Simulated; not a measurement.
Input, command and steps of a relaxation.

```yaml
crystal:
  lattice:
    - [4.1713819802, 0.0, 0.0]
    - [-2.0856909901, 3.6125227638, 0.0]
    - [0.0, 0.0, 4.4024608113]
  atoms:
    - { symbol: Ca, position: [0.0, 0.0, 0.0] }
    - { symbol: Cr, position: [0.0, 0.0, 0.5], spin: 3.36 }
    - { symbol: Cr, position: [0.3333333333, 0.6666666667, 0.0], spin: -0.74 }
    - { symbol: Cr, position: [0.6666666667, 0.3333333333, 0.0], spin: -0.74 }
basis:
  ecutwfc: 420
kpoints:
  mp_grid: { grid: [6, 6, 4] }
hamiltonian:
  xc: pbe
scf:
  occupations: { method: gaussian, width: 0.1 }
  lower_state_search: "off"
output:
  forces: true
  stress: true
  eigenvalues: true
  populations: true
magnetization:
  spin_polarized: true
relax:
  adjacent_minimum: "off"
  f_tol: 0.04
  max_steps: 70
  cell: { stress_tol: 0.4 }
```

```bash
dft run input.yaml --threads 1 --pin off --max-ram 2560MiB --backend cpu --events-out ev --progress --plain --runs-dir out
```

The calculation used DFT PBE, scalar-relativistic, plane waves, PAW.

Of 16 frames 10 are shown, positions in Å and forces in eV/Å; the SCF threshold varies from step to step. Steps run on the plane waves of an earlier cell, with a Pulay correction in the pressure. The basis is chosen afresh for the last frame, the zero of the energies, and at times for earlier ones too; energy and pressure step there, also at an unchanged geometry. Here that happened at steps 7 (-35 meV/atom, 2.7 GPa), 13 (-33 meV/atom, 1.9 GPa); the frames before carry an error of that size.

```xyz
4
Lattice="4.1714 0.0000 0.0000 -2.0857 3.6125 0.0000 0.0000 0.0000 4.4025" Properties=species:S:1:pos:R:3:forces:R:3 pbc="T T T" step=1 free_energy_over_end_meV_per_atom=655.92 pressure_GPa=18.10
Ca    0.0000    0.0000    0.0000    0.0000    0.0000    0.0000
Cr    0.0000    0.0000    2.2012    0.0000    0.0000    0.0000
Cr    0.0000    2.4083    0.0000    0.0000    0.0000    0.0000
Cr    2.0857    1.2042    0.0000    0.0000    0.0000    0.0000
4
Lattice="4.3393 0.0000 0.0000 -2.1696 3.7579 0.0000 0.0000 0.0000 4.8317" Properties=species:S:1:pos:R:3:forces:R:3 pbc="T T T" step=3 free_energy_over_end_meV_per_atom=389.93 pressure_GPa=6.68
Ca    0.0000    0.0000    0.0000    0.0000    0.0000    0.0000
Cr    0.0000    0.0000    2.4159    0.0000    0.0000    0.0000
Cr    0.0000    2.5053    0.0000    0.0000    0.0000    0.0000
Cr    2.1696    1.2526    0.0000    0.0000    0.0000    0.0000
4
Lattice="4.4141 0.0000 0.0000 -2.2071 3.8227 0.0000 0.0000 0.0000 5.0462" Properties=species:S:1:pos:R:3:forces:R:3 pbc="T T T" step=4 free_energy_over_end_meV_per_atom=334.82 pressure_GPa=2.76
Ca    0.0000    0.0000    0.0000    0.0000    0.0000    0.0000
Cr    0.0000    0.0000    2.5231    0.0000    0.0000    0.0000
Cr    0.0000    2.5485    0.0000    0.0000    0.0000    0.0000
Cr    2.2071    1.2742    0.0000    0.0000    0.0000    0.0000
4
Lattice="4.4938 0.0000 0.0000 -2.2469 3.8918 0.0000 0.0000 0.0000 5.1712" Properties=species:S:1:pos:R:3:forces:R:3 pbc="T T T" step=6 free_energy_over_end_meV_per_atom=322.72 pressure_GPa=0.13
Ca    0.0000    0.0000    0.0000    0.0000    0.0000    0.0000
Cr    0.0000    0.0000    2.5856    0.0000    0.0000    0.0000
Cr    0.0000    2.5945    0.0000    0.0000    0.0000    0.0000
Cr    2.2469    1.2973    0.0000    0.0000    0.0000    0.0000
4
Lattice="4.7024 0.0000 0.0000 -2.3512 4.0724 0.0000 0.0000 0.0000 5.2211" Properties=species:S:1:pos:R:3:forces:R:3 pbc="T T T" step=8 free_energy_over_end_meV_per_atom=167.34 pressure_GPa=6.03
Ca    0.0000    0.0000    0.0000    0.0000    0.0000    0.0000
Cr    0.0000    0.0000    2.6105    0.0000    0.0000    0.0000
Cr    0.0000    2.7149    0.0000    0.0000    0.0000    0.0000
Cr    2.3512    1.3575    0.0000    0.0000    0.0000    0.0000
4
Lattice="4.9092 0.0000 0.0000 -2.4546 4.2515 0.0000 0.0000 0.0000 5.2650" Properties=species:S:1:pos:R:3:forces:R:3 pbc="T T T" step=9 free_energy_over_end_meV_per_atom=98.84 pressure_GPa=3.19
Ca    0.0000    0.0000    0.0000    0.0000    0.0000    0.0000
Cr    0.0000    0.0000    2.6325    0.0000    0.0000    0.0000
Cr    0.0000    2.8343    0.0000    0.0000    0.0000    0.0000
Cr    2.4546    1.4172    0.0000    0.0000    0.0000    0.0000
4
Lattice="5.1005 0.0000 0.0000 -2.5503 4.4172 0.0000 0.0000 0.0000 5.5852" Properties=species:S:1:pos:R:3:forces:R:3 pbc="T T T" step=11 free_energy_over_end_meV_per_atom=59.85 pressure_GPa=-0.30
Ca    0.0000    0.0000    0.0000    0.0000    0.0000    0.0000
Cr    0.0000    0.0000    2.7926    0.0000    0.0000    0.0000
Cr    0.0000    2.9448    0.0000    0.0000    0.0000    0.0000
Cr    2.5503    1.4724    0.0000    0.0000    0.0000    0.0000
4
Lattice="5.0813 0.0000 0.0000 -2.5407 4.4005 0.0000 0.0000 0.0000 5.5785" Properties=species:S:1:pos:R:3:forces:R:3 pbc="T T T" step=13 free_energy_over_end_meV_per_atom=26.28 pressure_GPa=1.90
Ca    0.0000    0.0000    0.0000    0.0000    0.0000    0.0000
Cr    0.0000    0.0000    2.7892    0.0000    0.0000    0.0000
Cr    0.0000    2.9337    0.0000    0.0000    0.0000    0.0000
Cr    2.5407    1.4668    0.0000    0.0000    0.0000    0.0000
4
Lattice="5.1930 0.0000 0.0000 -2.5965 4.4973 0.0000 0.0000 0.0000 5.6630" Properties=species:S:1:pos:R:3:forces:R:3 pbc="T T T" step=14 free_energy_over_end_meV_per_atom=9.07 pressure_GPa=1.03
Ca    0.0000    0.0000    0.0000    0.0000    0.0000    0.0000
Cr    0.0000    0.0000    2.8315    0.0000    0.0000    0.0000
Cr    0.0000    2.9982    0.0000    0.0000    0.0000    0.0000
Cr    2.5965    1.4991    0.0000    0.0000    0.0000    0.0000
4
Lattice="5.3300 0.0000 0.0000 -2.6650 4.6159 0.0000 0.0000 0.0000 5.7863" Properties=species:S:1:pos:R:3:forces:R:3 pbc="T T T" step=16 free_energy_over_end_meV_per_atom=0.00 pressure_GPa=0.09
Ca    0.0000    0.0000    0.0000    0.0000    0.0000    0.0000
Cr    0.0000    0.0000    2.8932    0.0000    0.0000    0.0000
Cr    0.0000    3.0773    0.0000    0.0000    0.0000    0.0000
Cr    2.6650    1.5386    0.0000    0.0000    0.0000    0.0000
```

The start puts this composition into another compound's structure type, which needn't suit it. The cell swells from 16.6 to 35.6 Å³ an atom, so the end can be far from any stable crystal. At the end the space group is P6/mmm (tolerance 0.05 Å).

It took 2.8 min on 1 thread of Intel(R) Xeon(R) Platinum 8375C CPU @ 2.90GHz (Ice Lake), with other jobs on the host, peak memory 0.57 GiB.

The k mesh is coarse.